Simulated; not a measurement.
A relaxation of cell and atoms of ZnSnN2 as one 8-atom ordering (P1) on the rocksalt lattice with the program, at the level PBEsol. It starts from a supercell of the PBEsol minimum, slightly strained and with each coordinate displaced at random by about 0.1 Å.

```yaml
crystal:
  lattice:
    - [6.3459325358, -0.0696048357, 0.0564787229]
    - [-0.0348024178, 3.1617382243, -0.0153235163]
    - [0.0384281007, -0.0208522288, 4.3500210514]
  atoms:
    - { symbol: Zn, position: [0.0161220057, -0.0306784395, 0.0142324642] }
    - { symbol: "N", position: [-0.0139431744, -0.0555862935, 0.5346559513] }
    - { symbol: Sn, position: [0.2491927689, 0.4685141544, 0.4631636731] }
    - { symbol: "N", position: [0.2362494279, 0.4680917097, -0.0130322595] }
    - { symbol: Zn, position: [0.5064954621, -0.0053152558, 0.0123607331] }
    - { symbol: "N", position: [0.4917729914, -0.0169353927, 0.5243435373] }
    - { symbol: Sn, position: [0.7085542374, 0.5738739263, 0.4967157402] }
    - { symbol: "N", position: [0.7458912816, 0.4861129373, 0.0263245046] }
kpoints:
  mp_grid: { grid: [4, 6, 4] }
hamiltonian:
  xc: pbesol
scf:
  occupations: { method: fermi_dirac, width: 0.05 }
relax:
  f_tol: 0.01
  cell: {}
  max_steps: 120
```

The trajectory has 11 recorded frames, each with positions in Å and forces in eV/Å. The last, and any step after a large change of cell, is solved on a basis re-selected at its cell; pressure is positive in compression.

Step 1: energy 0.0 meV/atom from step 1, largest force component 5.442 eV/Å, pressure +10.94 GPa
```xyz
8
Lattice="6.3459 -0.0696 0.0565 -0.0348 3.1617 -0.0153 0.0384 -0.0209 4.3500" Properties=species:S:1:pos:R:3:forces:R:3 pbc="T T T"
Zn    0.1039   -0.0984    0.0633   -0.9965   -0.0241   -0.6806
N    -0.0660   -0.1859    2.3258    1.3029    0.5135   -0.7682
Sn    1.5829    1.4543    2.0217   -3.1023    0.0479    2.0502
N     1.4824    1.4638   -0.0505    0.8348   -0.0588    0.1997
Zn    3.2148   -0.0523    0.0825   -0.0520    0.2795   -0.7311
N     3.1415   -0.0987    2.3089   -2.7104    2.3779   -0.1188
Sn    4.4956    1.7548    2.1919    5.4421   -3.1037    1.0736
N     4.7175    1.4845    0.1492   -0.7186   -0.0321   -1.0248
```

Step 2: energy -142.1 meV/atom from step 1, largest force component 1.479 eV/Å, pressure +1.47 GPa
```xyz
8
Lattice="6.3813 -0.0399 0.0034 -0.0198 3.2007 0.0045 0.0022 0.0060 4.3801" Properties=species:S:1:pos:R:3:forces:R:3 pbc="T T T"
Zn    0.0541   -0.0902   -0.0004   -0.3818    0.1095    0.1553
N    -0.0170   -0.1201    2.2741    0.1654    0.4971   -0.1756
Sn    1.4518    1.4964    2.1804    1.1913    0.1020    0.5473
N     1.4845    1.4893    0.0610    0.1954   -0.1148   -0.4873
Zn    3.2175   -0.0274    0.0031   -0.2677    0.1343    0.1180
N     3.1443   -0.0914    2.2536   -0.8224    0.7168   -0.0372
Sn    4.6885    1.7561    2.1867   -0.1245   -1.4789    0.4976
N     4.7067    1.5255    0.0776    0.0444    0.0339   -0.6180
```

Step 3: energy -159.0 meV/atom from step 1, largest force component 1.044 eV/Å, pressure +0.57 GPa
```xyz
8
Lattice="6.3895 -0.0464 -0.0019 -0.0230 3.1995 -0.0021 -0.0014 -0.0031 4.3721" Properties=species:S:1:pos:R:3:forces:R:3 pbc="T T T"
Zn    0.0333   -0.0822   -0.0031   -0.2703    0.0858    0.2408
N    -0.0010   -0.1205    2.2600   -0.1114    0.3772   -0.1876
Sn    1.4922    1.4983    2.1928    0.5800    0.0991    0.3332
N     1.4814    1.4919    0.0590    0.2135   -0.0975   -0.4152
Zn    3.1999   -0.0231    0.0052   -0.1885    0.0515    0.1352
N     3.1451   -0.0929    2.2497   -0.4440    0.4826   -0.1176
Sn    4.6960    1.7036    2.1784    0.1523   -1.0441    0.3821
N     4.6939    1.5231    0.0495    0.0684    0.0454   -0.3707
```

Question: How does the relaxation go on, and where does it end?

Answer:
Step 4: energy -187.0 meV/atom from step 1, largest force component 0.149 eV/Å, pressure +0.95 GPa
```xyz
8
Lattice="6.3870 -0.0018 0.0002 -0.0008 3.2021 -0.0006 0.0002 -0.0010 4.3329" Properties=species:S:1:pos:R:3:forces:R:3 pbc="T T T"
Zn   -0.0552   -0.0711    0.0265    0.1339    0.1490    0.0475
N    -0.0512   -0.0328    2.2056    0.0714   -0.0710   -0.0571
Sn    1.5408    1.5368    2.1930   -0.0039    0.0614    0.0474
N     1.5706    1.4125    0.0322   -0.0761   -0.1020   -0.0226
Zn    3.1313   -0.0573    0.0277   -0.0037   -0.0640    0.0360
N     3.1500   -0.0509    2.2046   -0.0659    0.0680   -0.0469
Sn    4.7319    1.5498    2.1965    0.0458   -0.0097    0.0159
N     4.7607    1.7516    0.0340   -0.1015   -0.0317   -0.0202
```

Step 5: energy -188.4 meV/atom from step 1, largest force component 0.067 eV/Å, pressure 0.00 GPa
```xyz
8
Lattice="6.4270 -0.0030 0.0012 -0.0013 3.2292 -0.0002 0.0013 -0.0006 4.3209" Properties=species:S:1:pos:R:3:forces:R:3 pbc="T T T"
Zn   -0.0893    0.0395    0.0316   -0.0475    0.0009    0.0009
N    -0.0357   -0.0321    2.1923   -0.0081   -0.0644   -0.0014
Sn    1.5393    1.5703    2.1923    0.0270   -0.0357    0.0022
N     1.6085    1.3114    0.0321    0.0261    0.0377   -0.0023
Zn    3.1235   -0.1318    0.0322   -0.0443    0.0023    0.0006
N     3.1777   -0.0607    2.1929   -0.0084    0.0665   -0.0008
Sn    4.7527    1.5650    2.1928    0.0252    0.0355    0.0012
N     4.8210    1.8253    0.0325    0.0299   -0.0428   -0.0004
```

Step 6: energy -188.8 meV/atom from step 1, largest force component 0.017 eV/Å, pressure -0.16 GPa
```xyz
8
Lattice="6.4244 -0.0056 0.0012 -0.0026 3.2286 -0.0003 0.0012 -0.0007 4.3272" Properties=species:S:1:pos:R:3:forces:R:3 pbc="T T T"
Zn   -0.1165    0.0754    0.0317   -0.0070   -0.0011    0.0000
N    -0.0295   -0.0423    2.1953   -0.0087   -0.0122   -0.0001
Sn    1.5367    1.5575    2.1956   -0.0012    0.0060    0.0001
N     1.6279    1.3164    0.0320    0.0161    0.0017   -0.0002
Zn    3.0981   -0.1652    0.0324   -0.0108    0.0001   -0.0001
N     3.1833   -0.0529    2.1959   -0.0077    0.0122    0.0002
Sn    4.7485    1.5760    2.1961    0.0028   -0.0053   -0.0002
N     4.8388    1.8129    0.0324    0.0168   -0.0014    0.0003
```

Step 7: energy -188.9 meV/atom from step 1, largest force component 0.003 eV/Å, pressure +0.03 GPa
```xyz
8
Lattice="6.4260 -0.0061 0.0011 -0.0029 3.2294 -0.0003 0.0012 -0.0007 4.3219" Properties=species:S:1:pos:R:3:forces:R:3 pbc="T T T"
Zn   -0.1216    0.0833    0.0317   -0.0017    0.0004   -0.0001
N    -0.0290   -0.0440    2.1927   -0.0006   -0.0013    0.0001
Sn    1.5340    1.5579    2.1929   -0.0004    0.0028    0.0000
N     1.6359    1.3172    0.0320    0.0021    0.0028   -0.0002
Zn    3.0933   -0.1736    0.0323   -0.0020   -0.0005    0.0000
N     3.1845   -0.0515    2.1932   -0.0002    0.0008    0.0002
Sn    4.7467    1.5763    2.1934    0.0000   -0.0027    0.0001
N     4.8478    1.8124    0.0324    0.0029   -0.0023   -0.0001
```

Step 8: energy -188.9 meV/atom from step 1, largest force component 0.000 eV/Å, pressure -0.01 GPa
```xyz
8
Lattice="6.4276 -0.0062 0.0011 -0.0029 3.2296 -0.0003 0.0012 -0.0007 4.3215" Properties=species:S:1:pos:R:3:forces:R:3 pbc="T T T"
Zn   -0.1229    0.0850    0.0317    0.0002    0.0005    0.0000
N    -0.0287   -0.0442    2.1924    0.0001    0.0003    0.0000
Sn    1.5336    1.5584    2.1927   -0.0001   -0.0003   -0.0001
N     1.6380    1.3180    0.0320   -0.0002    0.0001   -0.0001
Zn    3.0928   -0.1754    0.0323    0.0000   -0.0005    0.0000
N     3.1856   -0.0515    2.1930    0.0001   -0.0002    0.0000
Sn    4.7471    1.5760    2.1931   -0.0001    0.0002    0.0000
N     4.8508    1.8118    0.0323   -0.0001   -0.0001    0.0001
```

Step 9: energy -190.5 meV/atom from step 1, largest force component 0.001 eV/Å, pressure +0.15 GPa
```xyz
8
Lattice="6.4276 -0.0062 0.0011 -0.0029 3.2296 -0.0003 0.0012 -0.0007 4.3215" Properties=species:S:1:pos:R:3:forces:R:3 pbc="T T T"
Zn   -0.1229    0.0850    0.0317    0.0002    0.0008   -0.0001
N    -0.0287   -0.0442    2.1924   -0.0006   -0.0004    0.0001
Sn    1.5336    1.5584    2.1927    0.0008    0.0004    0.0001
N     1.6380    1.3180    0.0320    0.0002    0.0009    0.0000
Zn    3.0928   -0.1754    0.0323   -0.0006   -0.0014    0.0000
N     3.1856   -0.0515    2.1930   -0.0004   -0.0005    0.0000
Sn    4.7471    1.5760    2.1931    0.0009    0.0005   -0.0002
N     4.8508    1.8118    0.0323   -0.0004   -0.0004    0.0001
```

Step 10: energy -190.5 meV/atom from step 1, largest force component 0.001 eV/Å, pressure 0.00 GPa
```xyz
8
Lattice="6.4319 -0.0013 -0.0004 -0.0005 3.2326 0.0002 0.0003 -0.0002 4.3196" Properties=species:S:1:pos:R:3:forces:R:3 pbc="T T T"
Zn   -0.1242    0.0867    0.0317    0.0001    0.0003    0.0002
N    -0.0282   -0.0434    2.1916   -0.0002    0.0007   -0.0003
Sn    1.5343    1.5603    2.1914   -0.0003   -0.0007    0.0003
N     1.6419    1.3205    0.0316    0.0005   -0.0002    0.0006
Zn    3.0921   -0.1771    0.0315   -0.0001   -0.0004   -0.0001
N     3.1879   -0.0482    2.1913   -0.0003   -0.0006    0.0003
Sn    4.7502    1.5810    2.1914   -0.0003    0.0002   -0.0003
N     4.8576    1.8197    0.0316    0.0005    0.0006   -0.0006
```

Step 11: energy -190.5 meV/atom from step 1, largest force component 0.001 eV/Å, pressure +0.01 GPa
```xyz
8
Lattice="6.4319 -0.0013 -0.0004 -0.0005 3.2326 0.0002 0.0003 -0.0002 4.3196" Properties=species:S:1:pos:R:3:forces:R:3 pbc="T T T"
Zn   -0.1242    0.0867    0.0317    0.0001    0.0003    0.0002
N    -0.0282   -0.0434    2.1916   -0.0003    0.0006   -0.0003
Sn    1.5343    1.5603    2.1914   -0.0002   -0.0006    0.0003
N     1.6419    1.3205    0.0316    0.0006   -0.0001    0.0006
Zn    3.0921   -0.1771    0.0315    0.0000   -0.0005   -0.0001
N     3.1879   -0.0482    2.1913   -0.0004   -0.0006    0.0003
Sn    4.7502    1.5810    2.1914   -0.0003    0.0002   -0.0003
N     4.8576    1.8197    0.0316    0.0006    0.0006   -0.0007
```

The walk took 9 steps, besides SCFs solved again on a fresh basis, and changed the volume by +2.9 %. The last SCF, on a fresh basis, lies 191 meV an atom below the first. At the end: space group Pmc2_1 (No. 26), orthorhombic; conventional cell a = 4.320 Å, b = 3.233 Å, c = 6.432 Å, 11.23 Å³ an atom. Zn is surrounded by 5 N at 2.08–2.26 Å; N is surrounded by 2 Zn at 2.17 Å and 4 Sn at 2.24–2.32 Å; Sn is surrounded by 6 N at 2.18–2.32 Å; N is surrounded by 3 Zn at 2.08–2.26 Å and 2 Sn at 2.18 Å.

Run as `dft run input.yaml --threads 2 --pin off --max-ram 2211MiB --backend cpu --events-out ev --progress --plain --runs-dir out`.

Question: What wall time did it need on 2 threads of Arm Neoverse V1, on a shared host, load about 0.6 per core, and what peak of host memory did it reach?

Answer: About 2.1 min, with a peak of 0.45 GiB.

(Calculated; spin-unpolarised; the phase may be known or hypothetical.)
